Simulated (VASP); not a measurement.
A run of VASP 6.6.1:

The input INCAR:

```
PREC = Accurate
ENCUT = 600
EDIFF = 1E-6
ISMEAR = -1
SIGMA = 0.05
LREAL = False
LASPH = True
NELM = 100
ALGO = Fast
ISIF = 3
LWAVE = False
LCHARG = False
GGA = B5
ALDAX = 1.0
AGGAX = 1.0
AGGAC = 1.0
ALDAC = 0.0
IBRION = 2
NSW = 40
EDIFFG = -0.005
```

File KPOINTS:

```
regular mesh
0
Gamma
  10 10 6
```

POSCAR

```
CuF2
1.0
    2.9366921300      0.0000000000      0.0000000000
   -1.4683460700      2.5432499900      0.0000000000
    0.0000000000      0.0000000000      4.7374939100
Cu F
1 2
Direct
    0.0000000000      0.0000000000      0.0000000000
    0.3333333333      0.6666666667      0.2520000000
    0.6666666667      0.3333333333      0.7480000000
```

Potentials or basis: VASP PAW PBE potentials, release 64 (Cu, F).

Launch:

```console
$ cat potpaw_PBE.64/Cu/POTCAR potpaw_PBE.64/F/POTCAR > POTCAR
$ mpirun -np 1 vasp_std > vasp.out
```

Hardware: 1 thread of AMD EPYC 9R45 (Zen 5) (shared host).

Estimate the wall time of this run.

It took 17 min on 1 thread of AMD EPYC 9R45 (Zen 5), on a shared host, peak memory 0.16 GiB. Counts: scf iterations 323, k points 72, ion steps 34.
